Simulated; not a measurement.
All numbers below come from DFT PBE, scalar-relativistic, plane waves, PAW. Settings: cutoff 420 eV, Γ-centred meshes spaced at most about 0.3 Å⁻¹, and about 0.25 Å⁻¹ or finer for metals (2π included), Gaussian smearing. No spin polarisation.

Each guess is relaxed in cell and atoms at zero pressure, on a coarse mesh first where it starts far from rest and then on a converged one. The steps can't lower the symmetry of the start, but it can rise. Energies are static (0 K, no zero-point motion).

Two unrelaxed guesses for CdIrS₃:

A. (collinear spin from parallel moments)

```xyz
5
Lattice="4.5134 0.0000 0.0000 0.0000 4.5134 0.0000 0.0000 0.0000 4.5134" Properties=species:S:1:pos:R:3 pbc="T T T"
Cd    0.0000    0.0000    0.0000
Ir    2.2567    2.2567    2.2567
S     2.2567    2.2567    0.0000
S     0.0000    2.2567    2.2567
S     2.2567    0.0000    2.2567
```

B. (collinear spin from parallel moments)

```xyz
5
Lattice="3.2571 1.8805 6.4274 -3.2571 1.8805 6.4274 0.0000 -3.7610 6.4274" Properties=species:S:1:pos:R:3 pbc="T T T"
Cd    0.0000    0.0000    9.6411
Ir    0.0000    0.0000    0.0000
S     0.0000    1.8805    6.4274
S    -1.6285   -0.9402    6.4274
S     1.6285   -0.9402    6.4274
```

Question: Where do they end, and which end is lower?

Answer: A ends lower, by 0.36 eV/atom. A: Pm-3m at 18.4 Å³/atom → Pm-3m (cubic perovskite type) at 20.8 Å³/atom; B: R-3m at 47.2 Å³/atom → R-3m at 21.5 Å³/atom. Counting S atoms around Cd and Ir (those within 1.25 times the shortest such distance or 1.15 times the sum of covalent radii, 1.27 where that leaves under three; the shortest distance is added where it exceeds 1.18 times the sum of covalent radii), the end of A has Cd 12 from 3.3 Å, Ir 6 and the end of B has Cd 6, Ir 6. End of A. Conventional cell: a = 4.702 Å. Cd has 12 S at 3.33 Å; Ir is surrounded by 6 S at 2.35 Å; around S lie 2 Ir at 2.35 Å, 4 Cd at 3.33 Å and 8 S at 3.33 Å. End of B. Conventional cell: a = 5.188 Å, c = 13.824 Å. Cd has 6 S at 2.75 Å; Ir has 6 S at 2.59 Å; S is surrounded by 4 S at 2.59 Å, 2 Ir at 2.59 Å and 2 Cd at 2.75 Å.

Ends held by symmetry can be saddle points. Even the lowest of the cells shown lies +0.38 eV/atom against the elements. Spin–orbit coupling, which can matter for Ir, is left out. In Pm-3m, R-3m an odd number of electrons in the primitive cell allows no gap without spin; a larger cell or a magnetic state could open one. Some types were kept out of the candidates beforehand, so the set may lack a known form.
